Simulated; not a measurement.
# The perfect zigzag graphene nanoribbon (N = 9, H edges), part 2 of 4

What gap, if any, does the zigzag graphene nanoribbon (N = 9, H edges) have, and how does it change with the functional and under strain?

DFT PBE, plane waves, PAW; relaxation of a wire's period (the session's first sound run).

So far. Step 2 (Relaxation of atoms and period): The cell's length comes to 2.465 Å with an absolute moment of 0.94 μB a cell.

### Step 3. Bands of the perfect wire

This step: DFT PBE, plane waves, PAW; bands of a perfect wire.

At the relaxed period the bands are computed along the axis; those that cross an energy going forward count the channels that a perfect wire would open there.

input.yaml

```yaml
crystal:
  lattice:
    - [26.89, 0.0, 0.0]
    - [0.0, 7.0, 0.0]
    - [0.0, 0.0, 2.4645548584]
  atoms:
    - { symbol: H, position: [0.128738689, 0.5, 0.0] }
    - { symbol: C, position: [0.169353589, 0.5, 0.0], spin: 0.16 }
    - { symbol: C, position: [0.274627006, 0.5, 0.0] }
    - { symbol: C, position: [0.327802929, 0.5, 0.0] }
    - { symbol: C, position: [0.433727057, 0.5, 0.0] }
    - { symbol: C, position: [0.486778213, 0.5, 0.0] }
    - { symbol: C, position: [0.592709941, 0.5, 0.0] }
    - { symbol: C, position: [0.645788878, 0.5, 0.0] }
    - { symbol: C, position: [0.751669268, 0.5, 0.0], spin: -0.09 }
    - { symbol: C, position: [0.805297518, 0.5, 0.0], spin: 0.07 }
    - { symbol: C, position: [0.194702503, 0.5, 0.5], spin: -0.07 }
    - { symbol: C, position: [0.248330744, 0.5, 0.5], spin: 0.09 }
    - { symbol: C, position: [0.354211112, 0.5, 0.5] }
    - { symbol: C, position: [0.407290039, 0.5, 0.5] }
    - { symbol: C, position: [0.51322176, 0.5, 0.5] }
    - { symbol: C, position: [0.56627292, 0.5, 0.5] }
    - { symbol: C, position: [0.672197067, 0.5, 0.5] }
    - { symbol: C, position: [0.725373001, 0.5, 0.5] }
    - { symbol: C, position: [0.830646433, 0.5, 0.5], spin: -0.16 }
    - { symbol: H, position: [0.871261332, 0.5, 0.5] }
magnetization:
  spin_polarized: true
kpoints:
  mp_grid: { grid: [1, 1, 33] }
  band_path: { path: ["Γ", Z], npoints: 50 }
scf:
  occupations: { method: fermi_dirac, width: 0.05 }
hamiltonian:
  xc: pbe
output:
  dos: { e_range: [-5, 4] }
  write_potential: true
  write_density: true
  volumetric_format: npy
  elf: true
```

On the command line:

```
$ dft run input.yaml --threads 4 --pin off --max-ram 16384MiB --backend cpu --events-out ev --progress --plain --runs-dir out
```

Numbers of over 12 decimals in the logs are rounded to 6 here.

The log of the run:

```text
[...]
Crystal: 20 atoms, lattice volume = 463.903 Å³
Basis set: ecut = 420 eV, 9011 PW (Γ)
Bands: 58, of which v1, the nominal top of the filled ones, is band 37 counted from 1 (36 counted from 0)
Symmetry: 4 space group operations
[...]
k-points: 17 of 33
[...]
Starting moments: Σ|m| = 0.64 μB on 6 of 20 sites
[...]
SCF iter   1: F=—  HF=-4559.485554 eV  |F-HF|=—  |Δ(HF+E_count)|=         —  Δρ=3.97e-2 (↑3.97e-2 ↓3.97e-2)  dr2=2.81e1  dr2_m=1.22e-2  M=-0.000 μB ∫|m|=0.433 μB  β_m=0.30  ethr=3.10e-3  ⟨swp⟩=8.5  Hψ=10737  notcnv=0  defer=204
[...]
spin=Collinear: LDOS preconditioning applied to the charge; magnetization (m = ρ↑ − ρ↓) channel mixes plain (no charge-response kernel on spin).
SCF iter   2: F=—  HF=-4552.195740 eV  |F-HF|=—  |Δ(HF+E_count)|=    7.29e0  Δρ=2.49e-2 (↑2.49e-2 ↓2.49e-2)  dr2=1.08e1  dr2_m=1.08e-2  M=-0.000 μB ∫|m|=0.496 μB  β_m=0.30  ethr=3.10e-3  ⟨swp⟩=3.2  Hψ=3964  notcnv=0  defer=458
spin-set hold released at iteration 2 (site moments show no strong build): the magnetisation degrees of freedom join the quasi-Newton model from the next iteration; the mixer history was kept
SCF iter   3: F=—  HF=-4548.109686 eV  |F-HF|=—  |Δ(HF+E_count)|=    4.09e0  Δρ=5.72e-3 (↑5.72e-3 ↓5.72e-3)  dr2=3.50e-1  dr2_m=8.07e-3  M=-0.000 μB ∫|m|=0.539 μB  β_m=0.30  ethr=3.10e-3  ⟨swp⟩=3.9  Hψ=3368  notcnv=0  defer=458
[...]
SCF iter  16: F=-4548.246596 eV  HF=-4548.246596 eV  |F-HF|=4.52e-10  |Δ(HF+E_count)|=   5.33e-9  Δρ=3.23e-7 (↑3.23e-7 ↓2.89e-7)  dr2=9.30e-10  dr2_m=2.76e-10  M=0.000 μB ∫|m|=0.941 μB  ethr=6.53e-12  ⟨swp⟩=3.0  Hψ=4488  notcnv=0
SCF 1 converged in 16 iterations: F = -4548.246596 eV  dr2 = 9.30e-10
[...]
WARN: The output density's exchange-correlation potential varies sharply where the density is thin. Do not read a vacuum level from v_tot or v_xc, or from such a field of the output density. On a cell that repeats whose density bears no net charge and no dipole along the vacuum's axis use v_es (v_loc + v_h of the components); under efield.dipole_correction with no amplitude use v_es + v_field, which holds any externa [...]
NSCF: frozen V_eff on 51 k-points
SCF converged after 16 iterations
Magnetization: 0.0000 μB (37.0000 up, 37.0000 down)
Absolute magnetization: 0.9407 μB (∫|ρ↑−ρ↓|, with the PAW one-centre terms)
[...]
Per-site moments (μB) at R_I (Å): [(-0.00214873, 0.450506), (0.055630, 0.450506), (-0.011728, 0.586056), (0.012300, 0.586675), (-0.00498861, 0.586835), (0.00496182, 0.586871), (-0.00672343, 0.586835), (0.00675778, 0.586675), (-0.030799, 0.586056), (0.023120, 0.580898), (-0.023120, 0.580898), (0.030799, 0.586056), (-0.00675779, 0.586675), (0.00672342, 0.586835), (-0.00496183, 0.586871), (0.00498863, 0.586835), (-0.012300, 0.586675), (0.011728, 0.586056), (-0.055630, 0.450506), (0.00214873, 0.450506)]
Free energy (F): -4548.246596 eV
[...]
Internal energy: -4548.244263 eV  (E = F + TS)
E sigma→0 (E₀):  -4548.245429 eV
Entropy (-TS):   -0.002333 eV (-0.117 meV/atom)
Fermi energy:    -0.179897 eV
[...]
--- Band table (eV; the first three rows and the last of 34) ---
  k-point 0 ↑: bands = [... 33 lower, -3.4765, -3.3100, -3.3006, -2.7834, 1.9021, 2.6251, 2.7245, 2.8298, ... 17 higher]
  k-point 1 ↑: bands = [... 33 lower, -3.4576, -3.3735, -3.3279, -2.7639, 1.8977, 2.6455, 2.7208, 2.8515, ... 17 higher]
  k-point 2 ↑: bands = [... 33 lower, -3.5516, -3.4125, -3.4007, -2.7053, 1.8833, 2.7065, 2.7081, 2.9168, ... 17 higher]
  k-point 16 ↓: bands = [... 33 lower, -2.4732, -2.4390, -2.4086, -0.6611, 0.0782, 1.6345, 1.6880, 1.8631, ... 17 higher]
```

It took 91 s on 4 threads of Intel Xeon Platinum 8259CL at 2.50GHz (Skylake/Cascade Lake), shared host; peak memory 1.8 GiB.

This step gave:

```yaml
energy_at_zero_smearing: -4548.2454 eV
band_gap: 0.388 eV
```

Spin density in the ca plane at fractional y = 0.500, with atoms of H and C within 0.2 Å of it.

Ten even steps from '0' (-3.51 × 1e-2 e/Å³) to '9' (6.37 × 1e-2 e/Å³), each cell a mean:
```
3333333333333
3333333333333
3333334433333
3333320023333
5544320023445
1233333333332
2333344443333
3333332233333
4333333333333
3333333333333
3333333333333
3333333333333
3333333333333
3333333333333
3333333333333
3333333333333
4333333333333
2233344443332
3333334433333
9743221122347
4433333333334
3333333333333
3333333333333
3333333333333
```
Columns run along c (2.5 Å), rows up along a (26.9 Å). Atoms in or near the plane, at fractional coordinates: H at (0.00, 0.13), C at (0.00, 0.17), C at (0.00, 0.27), C at (0.00, 0.33), C at (0.00, 0.43), C at (0.00, 0.49), C at (0.00, 0.59), C at (0.00, 0.65), C at (0.00, 0.75), C at (0.00, 0.81), C at (0.50, 0.19), C at (0.50, 0.25), C at (0.50, 0.35), C at (0.50, 0.41) and more.

ELF of down spins in the ca plane at fractional y = 0.500, with atoms of H and C within 0.2 Å of it. It is the smooth field of the valence electrons, not physical close to the nuclei.

Values in units of 1e-1, 24 rows by 13 columns, each cell a mean:
```
0.0 0.0 0.0 0.0 0.0 0.0 0.0 0.0 0.0 0.0 0.0 0.0 0.0
0.0 0.0 0.1 0.6 1.6 2.7 3.2 3.2 2.7 1.6 0.6 0.1 0.0
0.2 0.3 2.6 7.0 9.1 9.6 9.8 9.8 9.6 9.1 7.0 2.6 0.3
1.7 2.2 4.2 6.5 7.5 7.1 6.7 6.7 7.1 7.5 6.5 4.2 2.2
3.0 4.3 6.9 7.8 7.4 5.4 3.2 3.2 5.4 7.4 7.8 6.9 4.3
5.5 5.8 6.6 6.3 4.9 3.3 2.3 2.3 3.3 4.9 6.3 6.6 5.8
3.1 4.3 6.4 7.4 7.5 5.7 3.6 3.6 5.7 7.5 7.4 6.4 4.3
2.6 3.2 4.7 6.1 6.9 5.9 4.8 4.8 5.9 6.9 6.1 4.7 3.2
3.6 4.7 6.7 7.3 6.6 5.1 3.4 3.4 5.1 6.6 7.3 6.7 4.7
4.2 4.9 6.6 7.0 6.0 4.5 3.1 3.1 4.5 6.0 7.0 6.6 4.9
2.9 3.7 5.4 6.6 7.1 5.8 4.3 4.3 5.8 7.1 6.6 5.4 3.7
3.1 4.1 5.9 7.0 7.2 5.7 3.9 3.9 5.7 7.2 7.0 5.9 4.1
4.7 5.3 6.7 6.7 5.5 3.9 2.7 2.7 3.9 5.5 6.7 6.7 5.3
3.3 4.5 6.8 7.6 7.1 5.5 3.5 3.5 5.5 7.1 7.6 6.8 4.5
2.1 2.7 4.1 5.7 6.7 6.2 5.5 5.5 6.2 6.7 5.7 4.1 2.7
3.2 4.5 6.9 7.8 7.6 5.6 3.4 3.4 5.6 7.6 7.8 6.9 4.5
6.0 6.1 6.6 6.1 4.5 2.9 1.9 1.9 2.9 4.5 6.1 6.6 6.1
2.9 4.2 7.0 8.1 7.9 5.9 3.5 3.5 5.9 7.9 8.1 7.0 4.2
1.5 2.0 3.3 5.1 6.5 6.7 6.5 6.5 6.7 6.5 5.1 3.3 2.0
3.1 4.6 7.4 8.4 8.0 5.7 3.1 3.1 5.7 8.0 8.4 7.4 4.6
8.6 8.7 8.6 8.1 5.7 2.3 1.0 1.0 2.3 5.7 8.1 8.6 8.7
9.6 9.6 9.0 7.6 4.1 0.8 0.1 0.1 0.8 4.1 7.6 9.0 9.6
2.3 2.0 1.3 0.5 0.1 0.0 0.0 0.0 0.0 0.1 0.5 1.3 2.0
0.0 0.0 0.0 0.0 0.0 0.0 0.0 0.0 0.0 0.0 0.0 0.0 0.0
```
Columns run along c (2.5 Å), rows up along a (26.9 Å). Atoms in or near the plane, at fractional coordinates: H at (0.00, 0.13), C at (0.00, 0.17), C at (0.00, 0.27), C at (0.00, 0.33), C at (0.00, 0.43), C at (0.00, 0.49), C at (0.00, 0.59), C at (0.00, 0.65), C at (0.00, 0.75), C at (0.00, 0.81), C at (0.50, 0.19), C at (0.50, 0.25), C at (0.50, 0.35), C at (0.50, 0.41) and more.

Electrostatic potential energy in the ca plane at fractional y = 0.500, with atoms of H and C within 0.2 Å of it. With pseudopotentials it is smooth inside the atoms' cores, unlike the true potential.

Values in eV, 24 rows by 13 columns, each cell a mean:
```
  3   3   3   3   3   3   3   3   3   3   3   3   3
  3   3   3   3   3   3   3   3   3   3   3   3   3
  3   3   2   1   0  -6 -13 -13  -6   0   1   2   3
 -1  -1  -2  -6 -17 -35 -49 -49 -35 -17  -6  -2  -1
-61 -56 -39 -22 -19 -27 -33 -33 -27 -19 -22 -39 -56
-51 -47 -32 -15  -6  -4  -4  -4  -4  -6 -15 -32 -47
-25 -23 -17 -16 -29 -49 -61 -61 -49 -29 -16 -17 -23
 -7  -7  -6 -11 -26 -43 -55 -55 -43 -26 -11  -6  -7
-62 -57 -39 -20 -12 -14 -18 -18 -14 -12 -20 -39 -57
-59 -54 -37 -18  -9 -10 -12 -12 -10  -9 -18 -37 -54
-13 -11  -9 -12 -27 -46 -58 -58 -46 -27 -12  -9 -11
-18 -16 -13 -14 -28 -48 -60 -60 -48 -28 -14 -13 -16
-55 -51 -34 -17  -8  -7  -8  -8  -7  -8 -17 -34 -51
-62 -57 -39 -21 -15 -20 -25 -25 -20 -15 -21 -39 -57
 -5  -4  -5 -10 -24 -40 -51 -51 -40 -24 -10  -5  -4
-32 -29 -21 -17 -29 -48 -60 -60 -48 -29 -17 -21 -29
-49 -45 -30 -14  -5  -3  -2  -2  -3  -5 -14 -30 -45
-58 -53 -37 -22 -21 -31 -38 -38 -31 -21 -22 -37 -53
 -2  -2  -3  -8 -20 -36 -46 -46 -36 -20  -8  -3  -2
-47 -43 -31 -21 -27 -42 -52 -52 -42 -27 -21 -31 -43
-46 -37 -19  -6  -2   0   1   1   0  -2  -6 -19 -37
 -5  -3   0   2   2   3   3   3   3   2   2   0  -3
  3   3   3   3   3   3   3   3   3   3   3   3   3
  3   3   3   3   3   3   3   3   3   3   3   3   3
```
Columns run along c (2.5 Å; values clipped at the 3rd and 97th percentile), rows up along a (26.9 Å). Atoms in or near the plane, at fractional coordinates: H at (0.00, 0.13), C at (0.00, 0.17), C at (0.00, 0.27), C at (0.00, 0.33), C at (0.00, 0.43), C at (0.00, 0.49), C at (0.00, 0.59), C at (0.00, 0.65), C at (0.00, 0.75), C at (0.00, 0.81), C at (0.50, 0.19), C at (0.50, 0.25), C at (0.50, 0.35), C at (0.50, 0.41) and more.

The gap is 0.388 eV, with an absolute moment of 0.94 μB a cell.

### Step 4. Another level of theory, k-mesh 1×1×25

This step: DFT LDA, plane waves, PAW; bands of a perfect wire at the PBE geometry.

The atoms stay at the PBE geometry and the functional changes. At fixed atoms LDA and the gradient-corrected functionals usually give like bands; this run checks that. Against the first PBE run of this kind, the mesh along the wire has 25 points against 33.

input.yaml: that of step 3 with these lines changed.

```diff
@@ -29,3 +29,3 @@
 kpoints:
-  mp_grid: { grid: [1, 1, 33] }
+  mp_grid: { grid: [1, 1, 25] }
   band_path: { path: ["Γ", Z], npoints: 50 }
@@ -34,8 +34,2 @@
 hamiltonian:
-  xc: pbe
-output:
-  dos: { e_range: [-5, 4] }
-  write_potential: true
-  write_density: true
-  volumetric_format: npy
-  elf: true
+  xc: lda
```

The log of the run:

```text
[...]
Crystal: 20 atoms, lattice volume = 463.903 Å³
Basis set: ecut = 420 eV, 9011 PW (Γ)
Bands: 58, of which v1, the nominal top of the filled ones, is band 37 counted from 1 (36 counted from 0)
Symmetry: 4 space group operations
[...]
k-points: 13 of 25
[...]
Starting moments: Σ|m| = 0.64 μB on 6 of 20 sites
[...]
SCF iter   1: F=—  HF=-4415.622971 eV  |F-HF|=—  |Δ(HF+E_count)|=         —  Δρ=4.04e-2 (↑4.04e-2 ↓4.04e-2)  dr2=2.88e1  dr2_m=1.11e-2  M=-0.000 μB ∫|m|=0.397 μB  β_m=0.30  ethr=3.10e-3  ⟨swp⟩=8.8  Hψ=8350  notcnv=0  defer=144
[...]
SCF iter  17: F=-4403.570089 eV  HF=-4403.570089 eV  |F-HF|=2.36e-11  |Δ(HF+E_count)|=  8.80e-10  Δρ=6.85e-8 (↑6.85e-8 ↓4.51e-8)  dr2=4.40e-11  dr2_m=7.18e-12  M=0.000 μB ∫|m|=0.690 μB  ethr=1.00e-12  ⟨swp⟩=1.2  Hψ=3704  notcnv=0
SCF 1 converged in 17 iterations: F = -4403.570089 eV  dr2 = 4.40e-11
[...]
SCF converged after 17 iterations
Magnetization: 0.0000 μB (37.0000 up, 37.0000 down)
Absolute magnetization: 0.6898 μB (∫|ρ↑−ρ↓|, with the PAW one-centre terms)
[...]
Per-site moments (μB) at R_I (Å): [(-0.00119226, 0.450506), (0.047105, 0.450506), (-0.00621688, 0.586056), (0.00760241, 0.586675), (-0.00238322, 0.586835), (0.00244419, 0.586871), (-0.00361274, 0.586835), (0.00331763, 0.586675), (-0.022502, 0.586056), (0.013374, 0.580898), (-0.013374, 0.580898), (0.022502, 0.586056), (-0.00331764, 0.586675), (0.00361274, 0.586835), (-0.0024442, 0.586871), (0.00238321, 0.586835), (-0.00760241, 0.586675), (0.00621686, 0.586056), (-0.047105, 0.450506), (0.00119225, 0.450506)]
Free energy (F): -4403.570089 eV
[...]
Internal energy: -4403.561308 eV  (E = F + TS)
E sigma→0 (E₀):  -4403.565699 eV
Entropy (-TS):   -0.008782 eV (-0.439 meV/atom)
Fermi energy:    -0.475147 eV
[...]
--- Band table (eV; the first three rows and the last of 26) ---
  k-point 0 ↑: bands = [... 33 lower, -3.7443, -3.5662, -3.5445, -3.0521, 1.5825, 2.4121, 2.5999, 2.7407, ... 17 higher]
  k-point 1 ↑: bands = [... 33 lower, -3.7112, -3.6735, -3.5931, -3.0181, 1.5759, 2.4064, 2.6358, 2.7775, ... 17 higher]
  k-point 2 ↑: bands = [... 33 lower, -3.9480, -3.7432, -3.6123, -2.9163, 1.5525, 2.3845, 2.7429, 2.8880, ... 17 higher]
  k-point 12 ↓: bands = [... 33 lower, -2.7015, -2.6762, -2.6370, -0.7740, -0.3304, 1.3186, 1.3586, 1.5747, ... 17 higher]
```

It took 76 s on 4 threads; peak memory 1.8 GiB; 4.9 min of CPU time.

Numbers from this step:

| Property | Result |
| --- | --- |
| energy at zero smearing | -4403.5657 eV |
| absolute moment | 0.6898 μB |
| band gap | 0.226 eV |

The gap is 0.226 eV, against 0.388 eV under PBE at the relaxed period, with an absolute moment of 0.69 μB a cell.

### Step 5. Another level of theory, k-mesh 1×1×25 (run 2)

This step: DFT PBEsol, plane waves, PAW; bands of a perfect wire at the PBE geometry.

The atoms stay at the PBE geometry and the functional changes. At fixed atoms LDA and the gradient-corrected functionals usually give like bands; this run checks that. Against the first PBE run of this kind, the mesh along the wire has 25 points against 33.

input.yaml: that of step 4 with these lines changed.

```diff
@@ -34,2 +34,2 @@
 hamiltonian:
-  xc: lda
+  xc: pbesol
```

The log of the run:

```text
[...]
Crystal: 20 atoms, lattice volume = 463.903 Å³
Basis set: ecut = 420 eV, 9011 PW (Γ)
Bands: 58, of which v1, the nominal top of the filled ones, is band 37 counted from 1 (36 counted from 0)
Symmetry: 4 space group operations
[...]
k-points: 13 of 25
[...]
Starting moments: Σ|m| = 0.64 μB on 6 of 20 sites
[...]
k-point 0 ↑: bands = [... 33 lower, -3.5426, -3.3286, -3.3149, -2.8465, 1.8213, 2.6540, 2.6791, 2.9190, ... 17 higher]
  k-point 1 ↑: bands = [... 33 lower, -3.5094, -3.4383, -3.3636, -2.8124, 1.8142, 2.6478, 2.7145, 2.9570, ... 17 higher]
  k-point 2 ↑: bands = [... 33 lower, -3.7200, -3.5145, -3.4103, -2.7102, 1.7893, 2.6245, 2.8202, 3.0710, ... 17 higher]
  k-point 12 ↓: bands = [... 33 lower, -2.4973, -2.4720, -2.4343, -0.6713, -0.0301, 1.5534, 1.5937, 1.8037, ... 17 higher]
[key lines of the parts left out:]
SCF converged after 16 iterations
Magnetization: 0.0000 μB (37.0000 up, 37.0000 down)
Free energy (F): -4471.038880 eV
Fermi energy:    -0.248652 eV
```

Elapsed: 76 s, on 4 threads; peak memory 1.8 GiB.

The gap is 0.344 eV, against 0.388 eV under PBE at the relaxed period, with an absolute moment of 0.86 μB a cell.

### Step 6. Levels at the same atoms, cutoff 500 eV, k-mesh 1×1×25

This step: DFT r2SCAN, plane waves, PAW; bands of a perfect wire at the PBE geometry.

The atoms stay at the PBE geometry and the functional changes. r2SCAN also reads the kinetic-energy density; it often gives larger moments and wider gaps than PBE, at a higher cost. Against the first PBE run of this kind, the cutoff is 500 eV against 420 and the mesh along the wire has 25 points against 33.

input.yaml: that of step 5 with these lines changed.

```diff
@@ -34,2 +34,2 @@
 hamiltonian:
-  xc: pbesol
+  xc: r2scan
```

The log of the run:

```text
[...]
Crystal: 20 atoms, lattice volume = 463.903 Å³
Basis set: ecut = 500 eV, 11883 PW (Γ), exchange–correlation on 800×216×72 points (64 copies of the dense FFT grid, shifted against one another)
Bands: 58, of which v1, the nominal top of the filled ones, is band 37 counted from 1 (36 counted from 0)
Symmetry: 4 space group operations
[...]
k-points: 13 of 25
[...]
k-point 0 ↑: bands = [... 33 lower, -3.7012, -3.5415, -3.5326, -2.9573, 2.0520, 2.9492, 3.1228, 3.2872, ... 17 higher]
  k-point 1 ↑: bands = [... 33 lower, -3.6662, -3.6584, -3.5828, -2.9212, 2.0435, 2.9414, 3.1599, 3.3253, ... 17 higher]
  k-point 2 ↑: bands = [... 33 lower, -3.9577, -3.7401, -3.5617, -2.8131, 2.0140, 2.9134, 3.2705, 3.4396, ... 17 higher]
  k-point 12 ↓: bands = [... 33 lower, -2.5941, -2.5600, -2.5332, -1.0594, 0.4556, 1.7629, 1.8032, 2.0250, ... 17 higher]
[key lines of the parts left out:]
SCF converged after 23 iterations
Magnetization: 0.0000 μB (37.0000 up, 37.0000 down)
Free energy (F): -4561.131398 eV
Fermi energy:    -0.148327 eV
```

The job ended after 3.5 min (4 threads; peak memory 2.8 GiB).

The gap is 0.795 eV, against 0.388 eV under PBE at the relaxed period, with an absolute moment of 1.76 μB a cell.

### Step 7. Another level of theory, level HSE06, cutoff 420 eV

This step: DFT HSE06, plane waves, PAW; levels of a perfect wire at the PBE geometry.

The atoms stay at the PBE geometry and the functional changes. HSE06 mixes in a quarter of short-range exact exchange, which removes part of the self-interaction that closes gaps; it is dear, so the mesh is thinner and no path is run. Against the first PBE run of this kind, the mesh along the wire has 13 points against 33.

input.yaml: that of step 6 with these lines changed.

```diff
@@ -29,4 +29,3 @@
 kpoints:
-  mp_grid: { grid: [1, 1, 25] }
-  band_path: { path: ["Γ", Z], npoints: 50 }
+  mp_grid: { grid: [1, 1, 13] }
 scf:
@@ -34,2 +33,2 @@
 hamiltonian:
-  xc: r2scan
+  xc: hse06
```

The log of the run:

```text
exact exchange: scf.exx.singularity resolves to wigner_seitz, which cuts the screened interaction at the faces of the exchange supercell's Wigner-Seitz cell, so that each pair interacts once, at the shortest of its separations (the periodic images that this leaves out come, for a point-like exchange hole, to about 0.041 eV on a filled level). The cut falls within the interaction's reach, and what an exchange supercel [...]
[...]
--- Band table (eV; the first three rows and the last of 14) ---
  k-point 0 ↑: bands = [... 33 lower, -4.3263, -4.3066, -4.1908, -3.3843, 2.3227]
  k-point 1 ↑: bands = [... 33 lower, -4.7163, -4.5019, -4.0467, -3.2328, 2.2846]
  k-point 2 ↑: bands = [... 33 lower, -5.0966, -4.5915, -3.6189, -2.7804, 2.1100]
  k-point 6 ↓: bands = [... 33 lower, -2.7625, -2.6297, -2.5967, -1.2592, 0.5813]
  guard bands above this table: 20 of the run's 58 bands. The solve was not asked for them (output.publish_guard_bands: true or output.eigenvalues: true publishes all)
[key lines of the parts left out:]
Magnetization: -0.0000 μB (37.0000 up, 37.0000 down)
Free energy (F): -4548.301983 eV
Fermi energy:    -0.200693 eV
```

Elapsed: 4.2 min, on 4 threads; peak memory 5.9 GiB.

The cell carries a net spin moment of 0.00 μB and an absolute one of 1.60 μB, so the moments cancel.

[end of part 2 of 4]

[Logs are printed without paths, hosts, clocks, repeated set-up lines and the standing remarks that a program may print on its own settings, such as how far it seeks lower states.]

[Hosts, paths, dates, database ids (printed as entryN), source tags and the programs' standing remarks are cut or masked in the printed files.]
